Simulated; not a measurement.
Method: DFT PBE, scalar-relativistic, plane waves, PAW. All cells share a 420 eV cutoff and Γ-centred k meshes spaced at most about 0.3 Å⁻¹ (about 0.25 or finer for metals, 2π included). No spin polarisation.

These are static total energies at zero pressure.

Compare these two cells of As3Se, each relaxed at this level.

A.

```xyz
8
Lattice="1.9891 1.1484 14.3013 -1.9891 1.1484 14.3013 0.0000 -2.2968 14.3013" Properties=species:S:1:pos:R:3 pbc="T T T"
As    0.0000    0.0000   18.4039
As    0.0000    0.0000   24.4999
As    0.0000    0.0000   29.6151
As    0.0000    0.0000    2.2157
As    0.0000    0.0000   13.2887
As    0.0000    0.0000   40.6881
Se    0.0000    0.0000   33.9087
Se    0.0000    0.0000    8.9951
```

B.

```xyz
8
Lattice="6.6119 0.0000 0.0000 -3.3059 5.7261 0.0000 0.0000 0.0000 5.0132" Properties=species:S:1:pos:R:3 pbc="T T T"
As    2.2622    0.0000    3.2131
As   -1.1311    1.9591    3.2131
As   -2.1748    3.7669    1.8001
As    2.1748    3.7669    3.2131
As    4.3497    0.0000    1.8001
As    1.1311    1.9591    1.8001
Se    3.3059    1.9087    0.0000
Se    0.0000    3.8174    0.0000
```

Problem. Which would you expect to be lower, and how large is the difference?

Solution. A is lower, by 10 meV/atom. A has space group R-3m (No. 166), 24.5 Å³/atom and no gap on its mesh; B has space group P-31m (No. 162), 23.7 Å³/atom and no gap. Counting As atoms around Se (those within 1.25 times the shortest such distance or 1.15 times the sum of covalent radii; the shortest distance is added where it is long for a bond), A has Se 3 and B has Se 6 from 2.8 Å. A and B both hold As–As nets. Even the lower one lies +0.09 eV/atom against the reference forms of the elements (uncorrected), so neither is stable at this level. In A, As on its first site is surrounded by 3 Se at 2.59 Å and 3 As at 2.97 Å; As on its second site has 3 As at 2.59 Å and 3 As at 3.06 Å; Se has 3 As at 2.59 Å; 1 more site not described. In B, As is surrounded by 3 As at 2.52–2.67 Å and 2 Se at 2.82 Å; Se has 6 As at 2.82 Å. Both come from invented guesses. The lowest form computed isn't among them: it has space group P2_1/m (No. 11), 23.3 Å³/atom and lies 50 meV/atom below the best shown.

The k mesh leaves some 4 meV/atom of noise in the energy of each metallic cell. No dispersion correction is applied, so the spacing and binding between layers, chains or molecules are poorly described (R-3m), and this can change margins and order among such cells. Cells relaxed within their symmetry can be saddle points. Some structure types and database cells were kept out of the candidates from the start, so a known form may be missing.
